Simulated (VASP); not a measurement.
The system is PdS2.

```
CELL_PARAMETERS angstrom
3.49093 0.00000 0.00000
-1.74547 3.02324 0.00000
0.00000 0.00000 5.63160
ATOMIC_POSITIONS crystal
Pd 0.00000 0.00000 0.00000
S 0.33333 0.66667 0.25200
S 0.66667 0.33333 0.74800
```

The cell comes from a database or a generator and needn't be the stable form of this composition.

```yaml
Program: VASP 6.6.1
Task: relaxation of cell and atoms
Functional: PBEsol
Potentials_or_basis: VASP PAW PBE potentials, release 64 (Pd, S)
Cutoff: 600 eV
k_mesh: 10 × 10 × 6
Occupations: gaussian, width 0.05 eV
Spin: no spin polarisation
```

At the start: pressure -9.6 GPa; volume 19.81 Å³/atom.

Question: Where does the relaxation end?

Answer: Over 43 steps the energy falls by 137.3 meV/atom and the volume is 16.45 Å³/atom (-17.0 %); space group P-3m1 (No. 164, to 0.05 Å).

Step by step:
| step | energy change (eV) | largest force (eV/Å) | pressure (GPa) | volume (Å³) |
| --- | --- | --- | --- | --- |
| 1 | 0.0000 | 1.5771 | -9.61 | 59.44 |
| 3 | -0.2517 | 0.3535 | 1.39 | 54.26 |
| 5 | -0.3116 | 0.1513 | 0.76 | 54.76 |
| 7 | -0.3406 | 0.0795 | -0.59 | 55.52 |
| 9 | -0.3434 | 0.2757 | 1.01 | 54.47 |
| 11 | -0.3461 | 0.2983 | 1.12 | 54.18 |
| 13 | -0.3581 | 0.4222 | 1.57 | 52.84 |
| 15 | -0.3395 | 0.6660 | 5.96 | 47.25 |
| 17 | -0.3647 | 0.7126 | 4.52 | 48.70 |
| 19 | -0.3716 | 0.6766 | 3.76 | 49.30 |
| 21 | -0.3789 | 0.4239 | 2.51 | 48.44 |
| 23 | -0.3832 | 0.4630 | 2.45 | 48.78 |
| 25 | -0.3993 | 0.2428 | -0.28 | 50.09 |
| 27 | -0.4017 | 0.1815 | -0.80 | 50.36 |
| 29 | -0.4086 | 0.1197 | 0.50 | 49.91 |
| 31 | -0.4095 | 0.0725 | -0.12 | 50.05 |
| 33 | -0.4101 | 0.0276 | -0.31 | 50.00 |
| 35 | -0.4110 | 0.0002 | 0.12 | 49.55 |
| 37 | -0.4116 | 0.0391 | -0.33 | 49.51 |
| 39 | -0.4118 | 0.0134 | 0.01 | 49.32 |
| 41 | -0.4118 | 0.0116 | 0.02 | 49.31 |
| 43 | -0.4118 | 0.0067 | -0.02 | 49.35 |

Final structure:
```cif
data_structure
_symmetry_space_group_name_H-M 'P 1'
_symmetry_Int_Tables_number 1
_cell_length_a 3.5665
_cell_length_b 3.5665
_cell_length_c 4.4801
_cell_angle_alpha 90.000
_cell_angle_beta 90.000
_cell_angle_gamma 120.000
_cell_volume 49.35
loop_
_atom_site_label
_atom_site_type_symbol
_atom_site_fract_x
_atom_site_fract_y
_atom_site_fract_z
_atom_site_occupancy
Pd1 Pd 0.00000 0.00000 0.00000 1
S1 S 0.33333 0.66667 0.26916 1
S2 S 0.66667 0.33333 0.73084 1
```

Caveat: the volume moved by over 15 % at a fixed basis, so the end points are rough; the PAW data sets were made with another functional, which shifts forces and pressure a little.

Time and hardware: the PBEsol cell relaxation behind this (3 atoms in its input) took 10 min (wall time) on one MPI rank of Intel Xeon 6975P-C (Granite Rapids). The command was `mpirun -np 1 vasp_std > vasp.out`. The host was shared with other jobs.
